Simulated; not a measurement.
# SrTaNO2: the cost of one run

Computed with an electronic-structure code through its Python package. Level of theory: DFT PBE, plane waves, PAW.

### Step 1. The system

It takes space group I4/mcm (No. 140, tetragonal). Conventional cell: a = 5.676 Å, b = 5.676 Å, c = 8.253 Å, α = 90.00°, β = 90.00°, γ = 90.00°. Sr (site symmetry -42m) has 4 O at 2.64 Å and 4 N at 2.84 Å as nearest neighbours. Ta (site symmetry 4/m) has 4 O at 2.04 Å and 2 N at 2.06 Å as nearest neighbours. N (site symmetry 422) has 2 Ta at 2.06 Å and 4 Sr at 2.84 Å as nearest neighbours. Around O (site symmetry m2m) lie 2 Ta at 2.04 Å and 2 Sr at 2.64 Å.

No structure file is read: the coordinates are typed or built in the script.

### Step 2. The code

vcrelax.py

```python
import warnings

import dft as az
from ase import Atoms
from ase.io import write
import matplotlib.pyplot as plt
import numpy as np

def edges_and_angles(cell):
    cell = np.asarray(cell)
    a, b, c = np.linalg.norm(cell, axis=1)
    cosines = cell[1] @ cell[2] / (b * c), cell[0] @ cell[2] / (a * c), cell[0] @ cell[1] / (a * b)
    return (a, b, c, *np.degrees(np.arccos(cosines)))

warnings.simplefilter("ignore", az.DeckWarning)

atoms = Atoms(
    ["Sr", "Sr", "Ta", "Ta", "N", "N", "O", "O", "O", "O"],
    scaled_positions=[
        [0.75, 0.25, 0.5],
        [0.25, 0.75, 0.5],
        [0.5, 0.5, 0.0],
        [0.0, 0.0, 0.0],
        [0.75, 0.75, 0.0],
        [0.25, 0.25, 0.0],
        [0.79457, 0.29457, 0.08915],
        [0.29457, 0.20543, 0.5],
        [0.20543, 0.70543, 0.91085],
        [0.70543, 0.79457, 0.5],
    ],
    cell=[
        [-2.83825, 2.83825, 4.1263],
        [2.83825, -2.83825, 4.1263],
        [2.83825, 2.83825, -4.1263],
    ],
    pbc=True,
)
cell = az.Crystal.from_ase(atoms)

calculation = (
    cell.calculation()
    .functional("pbe")
    .basis(550)
    .occupations("Fixed")
    .pseudopotentials("paw")
    .kpoints(4)
    .relax(force_tolerance=0.005, max_steps=60, fix_cell=["shape"])
)
steps = []


def collect(event):
    if event["event"] == "relax_step":
        steps.append(event["data"])


res = calculation.session().plan().execute(on_event=collect)
r = res.report
for s in steps:
    flag = "" if s["accepted"] else "  (rejected)"
    print("step %2d  E = %.5f eV  largest force component = %.4f eV/A%s" % (s["step"], s["lagrangian_ev"], s["allowed_force_max_ev_ang"], flag))

first, last = steps[0], steps[-1]
symbols = [site.symbol for site in res.lattice.sites]
print(f"energy gained {first['lagrangian_ev'] - last['lagrangian_ev']:.4f} eV in {len(steps) - 1} steps")
for label, vectors in (("before", first["cell_ang"]), ("after", res.lattice.cell_ang)):
    print(label, "a b c (A) {:.4f} {:.4f} {:.4f}  angles {:.2f} {:.2f} {:.2f}".format(*edges_and_angles(vectors)), f" V = {abs(np.linalg.det(vectors)):.3f} A^3")
print("final stress xx yy zz (GPa, compression positive):", np.round(np.diag(r["stress_gpa"]), 3) + 0.0)

print("atom   start x y z (A)              end x y z (A)")
for symbol, a, b in zip(symbols, first["positions_ang"], last["positions_ang"]):
    print(f"{symbol:3s}", " ".join(f"{v:8.4f}" for v in a), "  ", " ".join(f"{v:8.4f}" for v in b))

fig, (top, bottom) = plt.subplots(2, 1, sharex=True, figsize=(4.5, 4))
top.plot([s["lagrangian_ev"] - last["lagrangian_ev"] for s in steps], "o-")
top.set_ylabel("E - E(final) (eV)")
bottom.semilogy([max(s["allowed_force_max_ev_ang"], 1e-6) for s in steps], "s-")
bottom.set(xlabel="step", ylabel="largest force (eV/A)")
fig.tight_layout()
fig.savefig("relax.png", dpi=100)

relaxed = Atoms(symbols, positions=[site.position_ang for site in res.lattice.sites], cell=res.lattice.cell_ang, pbc=True)
write("relaxed.vasp", relaxed, format="vasp")

print("%-22s %14.5f eV" % ("F = E - TS", r["free_energy_ev"]))
print("%-22s %14.5f eV" % ("E", r["internal_energy_ev"]))
print("%-22s %14.5f eV" % ("Harris-Foulkes", r["harris_foulkes_ev"]))
print("%-22s %14.5f eV" % ("Fermi level", r["fermi_energy_ev"]))
```

### Step 3. The input behind the calls

The engine receives this input:

```yaml
crystal:
  lattice:
    - [-2.83825, 2.83825, 4.1263]
    - [2.83825, -2.83825, 4.1263]
    - [2.83825, 2.83825, -4.1263]
  atoms:
    - { symbol: Sr, position: [0.7499999999999999, 0.25000000000000006, 0.49999999999999994] }
    - { symbol: Sr, position: [0.25, 0.75, 0.5] }
    - { symbol: Ta, position: [0.5, 0.5, 0.0] }
    - { symbol: Ta, position: [0.0, 0.0, 0.0] }
    - { symbol: "N", position: [0.7499999999999999, 0.75, 0.0] }
    - { symbol: "N", position: [0.25, 0.25, 0.0] }
    - { symbol: O, position: [0.79457, 0.29456999999999994, 0.08914999999999998] }
    - { symbol: O, position: [0.29457, 0.20543000000000003, 0.5] }
    - { symbol: O, position: [0.20543, 0.70543, 0.91085] }
    - { symbol: O, position: [0.7054300000000001, 0.7945700000000001, 0.5] }
basis:
  ecutwfc: 550.0
kpoints:
  mp_grid:
    grid: [4, 4, 4]
hamiltonian:
  xc: pbe
  pseudopotentials:
    kind: paw
scf:
  occupations:
    method: fixed
relax:
  f_tol: 0.005
  max_steps: 60
  cell:
    fix: [shape]
```

### Step 4. Running it

Launch:

```sh
python vcrelax.py
```

What time and memory should one allow on 1 thread of Intel Xeon Platinum 8488C (Sapphire Rapids), shared host?

About 24 s, with a peak of 0.67 GiB.
